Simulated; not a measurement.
# In: what the functional changes

Aim: hold the geometry of In and change the functional (LDA, PBEsol, r²SCAN), with LAPW and PAW, to see how pressure and electronic structure move.

Method: DFT, scalar-relativistic, functionals as named in each step.

1 further run of the same task is left out (set aside as unsound or not needed).

### Step 1. The system as given

It takes space group Fm-3m (No. 225, cubic). The conventional cell has a = 4.791 Å, b = 4.791 Å, c = 4.791 Å, α = 90.00°, β = 90.00°, γ = 90.00°. In (site symmetry m-3m) is surrounded by 12 In at 3.39 Å.

As a file:

```
In
1.0
     0.00000    2.39561    2.39561
     2.39561    0.00000    2.39561
     2.39561    2.39561    0.00000
In
1
Direct
  0.00000 0.00000 0.00000
```

### Step 2. LDA, LAPW

Input file input.yaml:

```yaml
crystal:
  lattice:
    - [0.0, 2.3956139017, 2.3956139017]
    - [2.3956139017, 0.0, 2.3956139017]
    - [2.3956139017, 2.3956139017, 0.0]
  atoms:
    - { symbol: In, position: [0.0, 0.0, 0.0] }
kpoints:
  mp_grid: { grid: [15, 15, 15] }
  band_path:
    path:
      - [0.0, 0.0, 0.0]
      - [0.5, 0.0, 0.5]
      - [0.625, 0.25, 0.625]
      - [0.375, 0.375, 0.75]
      - [0.0, 0.0, 0.0]
      - [0.5, 0.5, 0.5]
      - [0.5, 0.25, 0.75]
      - [0.5, 0.0, 0.5]
    npoints: 5
scf:
  occupations: { method: fermi_dirac, width: 0.05 }
hamiltonian:
  xc: lda
  pseudopotentials: { kind: all_electron, lapw: { basis_error: 0.0005 } }
output:
  forces: true
  stress: true
  eigenvalues: true
```

### Step 3. LDA, PAW

Edit input.yaml of step 2 so:

```diff
@@ -24,3 +24,3 @@
   xc: lda
-  pseudopotentials: { kind: all_electron, lapw: { basis_error: 0.0005 } }
+  pseudopotentials: { kind: paw }
 output:
@@ -29 +29,2 @@
   eigenvalues: true
+  efg: { contact_densities: true }
```

### Step 4. PBEsol, LAPW

Edit input.yaml of step 3 so:

```diff
@@ -23,4 +23,4 @@
 hamiltonian:
-  xc: lda
-  pseudopotentials: { kind: paw }
+  xc: pbesol
+  pseudopotentials: { kind: all_electron, lapw: { basis_error: 0.0005 } }
 output:
@@ -29,2 +29 @@
   eigenvalues: true
-  efg: { contact_densities: true }
```

### Step 5. PBEsol, PAW

Edit input.yaml of step 4 so:

```diff
@@ -24,3 +24,3 @@
   xc: pbesol
-  pseudopotentials: { kind: all_electron, lapw: { basis_error: 0.0005 } }
+  pseudopotentials: { kind: paw }
 output:
@@ -29 +29,2 @@
   eigenvalues: true
+  efg: { contact_densities: true }
```

### Step 6. r²SCAN, LAPW

Edit input.yaml of step 5 so:

```diff
@@ -23,4 +23,4 @@
 hamiltonian:
-  xc: pbesol
-  pseudopotentials: { kind: paw }
+  xc: r2scan
+  pseudopotentials: { kind: all_electron, lapw: { basis_error: 0.0005 } }
 output:
@@ -29,2 +29 @@
   eigenvalues: true
-  efg: { contact_densities: true }
```

### Step 7. r²SCAN, PAW

Edit input.yaml of step 6 so:

```diff
@@ -24,3 +24,3 @@
   xc: r2scan
-  pseudopotentials: { kind: all_electron, lapw: { basis_error: 0.0005 } }
+  pseudopotentials: { kind: paw }
 output:
@@ -29 +29,2 @@
   eigenvalues: true
+  efg: { contact_densities: true }
```

(Steps that only read results are left out.)

Before running it: what results should come out? Wanted: pressure, LDA; pressure, PBEsol; pressure, r²SCAN.

**Answer**, as computed:

| quantity | value |
| --- | --- |
| pressure, LDA (LAPW) | -4.08 GPa |
| pressure, PBEsol (LAPW) | -2.68 GPa |
| pressure, r²SCAN (LAPW) | -1.73 GPa |

In words: LAPW pressures run LDA (-4.1 GPa) < PBEsol (-2.7 GPa) < r²SCAN (-1.7 GPa); a lower pressure means a smaller equilibrium volume. Over the pairs set side by side here (LDA, PBEsol, r²SCAN), PAW stays within 0.01 GPa of LAPW.

Timing: 6 timed runs behind this took 1.9 to 4.9 s of wall time each (median 3.5 s), on one thread (processor not recorded). The program was a development build.
